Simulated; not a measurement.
# EuS (rocksalt): the equilibrium volume

At what volume is EuS (rocksalt) free of pressure?

Method: DFT PBE+U (U_eff = 6 eV on Eu 4f), scalar-relativistic, plane waves, PAW.

2 further runs of the same task are left out: 2 that didn't finish.

## Step 1: The starting structure

The structure is cubic, space group Fm-3m (No. 225). Conventional cell: a = 5.977 Å, b = 5.977 Å, c = 5.977 Å, α = 90.00°, β = 90.00°, γ = 90.00°. Eu (site symmetry m-3m) has 6 S at 2.99 Å as nearest neighbours. S (site symmetry m-3m) is surrounded by 6 Eu at 2.99 Å.

Coordinates:

```
CELL_PARAMETERS angstrom
0.00000 2.98840 2.98840
2.98840 0.00000 2.98840
2.98840 2.98840 0.00000
ATOMIC_POSITIONS crystal
Eu 0.50000 0.50000 0.50000
S 0.00000 0.00000 0.00000
```

The moments start at Eu 7.00 μB.

## Step 2: A coarse mesh, to find the state of the open shells

input.yaml reads:

```yaml
crystal:
  lattice:
    - [0.0, 2.988397584, 2.988397584]
    - [2.988397584, 0.0, 2.988397584]
    - [2.988397584, 2.988397584, 0.0]
  atoms:
    - { symbol: Eu, position: [0.5, 0.5, 0.5], spin: 7.0 }
    - { symbol: S, position: [0.0, 0.0, 0.0] }
basis:
  ecutwfc: 420
  ecutrho_ratio: 4
kpoints:
  mp_grid: { grid: [4, 4, 4] }
hamiltonian:
  xc: pbe
  hubbard: { sites: [{ species: Eu, l: f, u_eff: 6.0 }] }
scf:
  occupations: { method: gaussian, width: 0.05 }
output:
  forces: true
  stress: true
  eigenvalues: true
  populations: true
  hubbard: { sites: [{ species: Eu, l: f }] }
magnetization:
  spin_polarized: true
```

Command:

```bash
$ dft run input.yaml --threads 4 --pin off --max-ram 7168MiB --backend cpu --events-out ev --progress --plain --runs-dir out
```

Log, shortened:

```text
Warning: RAYON_NUM_THREADS=4 ignored (pool sized by the plan → 4); use --threads N
Eu: projections on atomic orbitals take those of the free atom [Kr 4d10] 4f7 5s2 5p6 5d0 6s2, of charge +0.00 (hamiltonian.pseudopotentials.projection_atoms); the dataset's partial waves leave at most 1.0e-3 of an orbital's norm unspanned inside its sphere
S: projections on atomic orbitals take those of the free atom [Ne] 3s2 3p4, of charge +0.00 (hamiltonian.pseudopotentials.projection_atoms); the dataset's partial waves leave at most 1.6e-7 of an orbital's norm unspanned inside its sphere
[...]
Pseudopotentials: kind: paw
Pseudopotential: Eu, paw, valence charge 17, recommended cutoff 420 eV (normal), Eu.paw
Pseudopotential: S, paw, valence charge 6, recommended cutoff 420 eV (normal), S.paw
Functional definition: PBE
[...]
Crystal: 2 atoms, lattice volume = 53.376 Å³
Basis set: ecut = 420 eV, 1037 PW (Γ), exchange–correlation on 60×60×60 points (8 copies of the dense FFT grid, shifted against one another)
Bands: 22, of which v1, the nominal top of the filled ones, is band 12 counted from 1 (11 counted from 0)
Symmetry: 48 space group operations
Space group: Fm-3m (ITA 225), of the structure as read, at distance tolerance 3.8e-5 Å
Magnetic group: BNS 225.116 (UNI 1618), of the structure as read, at distance tolerance 3.8e-5 Å
k-points: 8 of 64
[...]
Magnetization: 7.0000 μB (15.0000 up, 8.0000 down)
Absolute magnetization: 7.1287 μB (∫|ρ↑−ρ↓|, with the PAW one-centre terms)
Spin contamination: 0.0085 ħ² per cell (⟨S²⟩ above its minimum at these occupations)
Per-site moments (μB) at R_I (Å): [(6.867900177391715, 1.2327140034), (-0.060720475700621404, 1.2327140034)]
Free energy (F): -9672.596296 eV
[...]
E sigma→0 (E₀):  -9672.596296 eV
Fermi energy:    9.201324 eV
[...]
--- Forces (eV/Å), atoms counted from 1 ---
  atom   1  Eu     0.00000000    -0.00000000    -0.00000000
  atom   2  S     -0.00000000     0.00000000    -0.00000000
[...]
--- Stress (GPa, compression-positive) ---
        0.420036      -0.000000       0.000000
       -0.000000       0.420036       0.000000
       -0.000000       0.000000       0.420036
  P = ⅓ Tr σ = 0.4200 GPa (4.200 kbar)
--- Band table (eV; the first three rows and the last of 16) ---
[... band rows left out ...]
[...]
Occupation matrices written to <dir>
--- Löwdin populations: 2 sites ---
  site symbol       q [e]    m [muB]
     0     Eu     16.6563     7.0753
     1      S      6.3132    -0.0821
  spilling = 0.001325 (of n_electrons = 23.000000)
--- Occupation matrices: 1 shell (run DFT+U table (all-electron-ortho-atomic); ε = 1.35e-3) ---
  Eu0 f_4F: site group Oh (m-3m)
  Eu0 f_4F up     Tr n = 6.9732  λ = 0.995 0.995 0.995 0.997 0.997 0.997 0.997  [3× z3 0.33 (T1u 1.00) T1u(1.00) | 4× z(x2-y2) 0.25 (T2u 0.75) T2u(0.75)]
  Eu0 f_4F dn     Tr n = 0.0133  λ = 0.000 0.001 0.001 0.001 0.003 0.003 0.003  [4× z(x2-y2) 0.25 (T2u 0.75) T2u(0.75) | 3× z3 0.33 (T1u 1.00) T1u(1.00)]
  Tr n, λ and their labels are of the run-group-symmetrised matrices; stabiliser: 48 of 96 elements of G0×{1,Θ} (closed), max defect 4.0e-15 at τ = 2.9e-4
```

It took 1.7 s on 4 threads of Arm Neoverse V2, shared host; peak memory 0.36 GiB.

This gives: volume 26.688 Å³/atom, pressure 0.42 GPa, gap on the mesh 0.75 eV, moments in the atoms' spheres Eu 6.87; S -0.06 μB.

## Step 3: The same volume on a finer mesh

input.yaml: that of step 2 with these lines changed.

```diff
@@ -12,3 +12,3 @@
 kpoints:
-  mp_grid: { grid: [4, 4, 4] }
+  mp_grid: { grid: [8, 8, 8] }
 hamiltonian:
@@ -18,2 +18,3 @@
   occupations: { method: gaussian, width: 0.05 }
+  lower_state_search: "off"
 output:
@@ -26 +27,7 @@
   spin_polarized: true
+checkpoint:
+  read: start.run
+  write: ck
+  compress: false
+  write_wavefunctions: false
+  write_every: 100000
```

start.run holds the state that an earlier run reached from these same starting moments.

Command:

```bash
$ dft run input.yaml --threads 4 --pin off --max-ram 7168MiB --backend cpu --events-out ev --progress --plain --runs-dir out
```

Log:

```text
Warning: RAYON_NUM_THREADS=4 ignored (pool sized by the plan → 4); use --threads N
Eu: projections on atomic orbitals take those of the free atom [Kr 4d10] 4f7 5s2 5p6 5d0 6s2, of charge +0.00 (hamiltonian.pseudopotentials.projection_atoms); the dataset's partial waves leave at most 1.0e-3 of an orbital's norm unspanned inside its sphere
S: projections on atomic orbitals take those of the free atom [Ne] 3s2 3p4, of charge +0.00 (hamiltonian.pseudopotentials.projection_atoms); the dataset's partial waves leave at most 1.6e-7 of an orbital's norm unspanned inside its sphere
Engine: dft, aarch64-unknown-linux-gnu
[... 4 set-up lines as earlier in the session ...]
  parameter kappa = 0.804
  parameter beta = 0.06672455060314922
  exchange = pbe_x(kappa = kappa, mu = beta*pi^2/3)
  correlation = pbe_c(beta = beta)
Crystal: 2 atoms, lattice volume = 53.376 Å³
Basis set: ecut = 420 eV, 1037 PW (Γ), exchange–correlation on 60×60×60 points (8 copies of the dense FFT grid, shifted against one another)
Bands: 19, of which v1, the nominal top of the filled ones, is band 12 counted from 1 (11 counted from 0)
[... 2 set-up lines as earlier in the session ...]
Magnetic group: BNS 225.116 (UNI 1618), of the structure as read, at distance tolerance 3.8e-5 Å
k-points: 29 of 512
Non-local potential: Eu, projectors of the file, l = 0: 3, l = 1: 2, l = 2: 2, l = 3: 3
Non-local potential: S, projectors of the file, l = 0: 2, l = 1: 2, l = 2: 2
PAW form: soft (Blöchl's): semilocal exchange-correlation on the pseudo side does not see the compensation charge
PAW one-centre angular grid: Eu, 590 points (default); XC on 64 Gauss nodes
PAW one-centre angular grid: S, 110 points (default); XC on 64 Gauss nodes
Initial density: read from a saved state, or passed on in memory by an earlier SCF of this step, an earlier step, the calling program or the single point that the run made first
Starting moments: Σ|m| = 7 μB on 1 of 2 sites; this step starts from the density that it was given
Initial wavefunctions: pseudopotential atomic-orbital guess
Functional: x = pbe(κ = 0.804, μ = 0.2195149727645171), c = pbe(β = 0.06672455060314922)
iter 1 solved again at ethr=9.14e-7 eV; its pass at ethr=3.10e-3 eV (dr2=2.10e-4 eV) is discarded
SCF iter   1: F=—  HF=-9672.610227 eV  |F-HF|=—  |Δ(HF+E_count)|=         —  Δρ=4.48e-4 (↑4.48e-4 ↓1.24e-4)  dr2=2.36e-4  dr2_m=1.74e-5  M=7.000 μB ∫|m|=7.134 μB  β_m=0.30  ethr=9.14e-7  ⟨swp⟩=3.3  Hψ=8560  notcnv=0
preconditioner: auto → none  [insulator: Δε(μ)=0.749 eV  Ē_g=13.645 eV  σ=0.050 eV  W_gap=1.00  n_scr=14 (ndim 8)  ℏωp=23.3 eV  f_vac=0.000  D(μ)=0.00/eV (n_scr^D=0)  ε∞_Penn≈3.9]
SCF iter   2: F=—  HF=-9672.610172 eV  |F-HF|=—  |Δ(HF+E_count)|=   5.51e-5  Δρ=1.94e-4 (↑1.94e-4 ↓4.20e-5)  dr2=2.82e-5  dr2_m=5.09e-6  M=7.000 μB ∫|m|=7.135 μB  β_m=0.38  ethr=9.14e-7  ⟨swp⟩=2.4  Hψ=1557  notcnv=0
SCF iter   3: F=—  HF=-9672.610174 eV  |F-HF|=—  |Δ(HF+E_count)|=   2.51e-6  Δρ=7.41e-5 (↑7.41e-5 ↓5.26e-5)  dr2=2.45e-6  dr2_m=1.36e-6  M=7.000 μB ∫|m|=7.135 μB  β_m=0.65  ethr=1.22e-7  ⟨swp⟩=2.4  Hψ=1459  notcnv=0
SCF iter   4: F=—  HF=-9672.610178 eV  |F-HF|=—  |Δ(HF+E_count)|=   4.29e-6  Δρ=2.17e-5 (↑2.17e-5 ↓8.16e-6)  dr2=3.82e-7  dr2_m=5.69e-8  M=7.000 μB ∫|m|=7.136 μB  β_m=0.53  ethr=1.06e-8  ⟨swp⟩=2.0  Hψ=1735  notcnv=0
SCF iter   5: F=-9672.610178 eV  HF=-9672.610178 eV  |F-HF|=3.82e-8  |Δ(HF+E_count)|=   9.39e-8  Δρ=7.98e-6 (↑7.95e-6 ↓7.98e-6)  dr2=8.42e-9  dr2_m=2.77e-8  M=7.000 μB ∫|m|=7.136 μB  ethr=4.35e-10  ⟨swp⟩=6.0  Hψ=5023  notcnv=0
SCF 1 converged in 5 iterations: F = -9672.610178 eV  dr2 = 8.42e-9
SCF converged after 5 iterations
Magnetization: 7.0000 μB (15.0000 up, 8.0000 down)
Absolute magnetization: 7.1363 μB (∫|ρ↑−ρ↓|, with the PAW one-centre terms)
Spin contamination: 0.0092 ħ² per cell (⟨S²⟩ above its minimum at these occupations)
Per-site moments (μB) at R_I (Å): [(6.867539067766316, 1.2327140034), (-0.0646142282201608, 1.2327140034)]
Free energy (F): -9672.610178 eV
Harris-Foulkes:  -9672.610178 eV  (|F-HF|=3.82e-8)
Internal energy: -9672.610178 eV  (E = F + TS)
E sigma→0 (E₀):  -9672.610178 eV
Fermi energy:    9.193668 eV
--- Per-component energies (eV) ---
  E_band       = -21.419231
  E_kinetic    = 458.167073
  E_local      = -2175.436285  (includes V_loc(G=0)·N_el)
  E_nonlocal   = 508.610417
  E_hartree    = 865.719433
  E_xc         = -274.820549
  E_vxc        = -290.959915  (∫ρ·V_xc dr)
  E_hubbard    = 0.124844  (on-site DFT+U / exact-exchange correction)
  E_vhub       = -20.703839  (the Hubbard potential's part of the band-sum identity)
  E_paw        = -6992.185100  (= ΣΔE_a)
  E_vpaw       = -232.539391  (= ΣTr[D̂ρ^β])
  E_aug_tail   = 0.000001  (compensation charges beyond the density's cutoff)
  E_ewald      = -2062.790012
  E_smearing   = -0.000000  (= −TS)
  E_closure    = 0.000000  (closes the sum)
  Σ components = -9672.610178   (vs F -9672.610178, Δ=0.00e0)
--- Forces (eV/Å), atoms counted from 1 ---
  atom   1  Eu     0.00000000    -0.00000000     0.00000000
  atom   2  S     -0.00000000     0.00000000    -0.00000000
  max |Σ_I F_I| component: 7.75e-29 eV/Å
--- Stress (GPa, compression-positive) ---
        0.233366      -0.000000       0.000000
        0.000000       0.233366      -0.000000
        0.000000       0.000000       0.233366
  P = ⅓ Tr σ = 0.2334 GPa (2.334 kbar)
--- Band table (eV; the first three rows and the last of 58) ---
  k-point 0 ↑: bands = ["-30.7423", "-9.5421", "-9.5421", "-9.5421", "-3.2000", "6.7860", "6.7860", "6.7860", "7.6114", "7.8086", "7.8086", "7.8086", "8.8169", "8.8169", "8.8169", "11.1311", "11.4701", "11.4701", "11.4701"]
  k-point 1 ↑: bands = ["-30.7404", "-9.5956", "-9.5457", "-9.5457", "-3.0847", "6.5114", "6.7473", "6.7473", "7.6237", "7.7852", "7.7852", "7.8093", "8.4180", "8.5463", "8.5463", "11.4649", "11.7512", "11.7512", "11.9992"]
  k-point 2 ↑: bands = ["-30.7359", "-9.7194", "-9.5546", "-9.5546", "-2.8042", "5.8290", "6.6335", "6.6335", "7.6486", "7.7334", "7.7334", "7.8111", "8.0114", "8.1125", "8.1125", "11.7934", "12.4767", "12.4767", "13.3733"]
  k-point 28 ↓: bands = ["-27.5901", "-7.4228", "-7.4228", "-7.3920", "-2.6181", "6.3170", "6.7114", "6.7114", "12.6561", "12.6561", "14.6401", "15.2167", "16.3899", "18.1273", "18.1273", "18.3392", "18.3504", "18.4481", "18.4710"]
Occupation matrices written to <dir>
--- Löwdin populations: 2 sites ---
  site symbol       q [e]    m [muB]
     0     Eu     16.6671     7.0814
     1      S      6.3033    -0.0880
  spilling = 0.001283 (of n_electrons = 23.000000)
--- Occupation matrices: 1 shell (run DFT+U table (all-electron-ortho-atomic); ε = 8.73e-4) ---
  Eu0 f_4F: site group Oh (m-3m)
  Eu0 f_4F up     Tr n = 6.9714  λ = 0.994 0.994 0.994 0.997 0.997 0.997 0.997  [3× z3 0.33 (T1u 1.00) T1u(1.00) | 4× z(x2-y2) 0.25 (T2u 0.75) T2u(0.75)]
  Eu0 f_4F dn     Tr n = 0.0131  λ = 0.000 0.001 0.001 0.001 0.003 0.003 0.003  [xyz 1.00 (A2u 1.00) A2u(1.00) | 3× z(x2-y2) 0.33 (T2u 1.00) T2u(1.00) | 3× z3 0.33 (T1u 1.00) T1u(1.00)]
  Tr n, λ and their labels are of the run-group-symmetrised matrices; stabiliser: 48 of 96 elements of G0×{1,Θ} (closed), max defect 4.1e-15 at τ = 1.9e-4
```

Run time: 1.3 s. Hardware: 4 threads of Arm Neoverse V2, shared host; peak memory 0.4 GiB.

In short: volume 26.688 Å³/atom, pressure 0.23 GPa, gap on the mesh 0.75 eV, moments in the atoms' spheres Eu 6.87; S -0.06 μB.

[end of part 1 of 2]
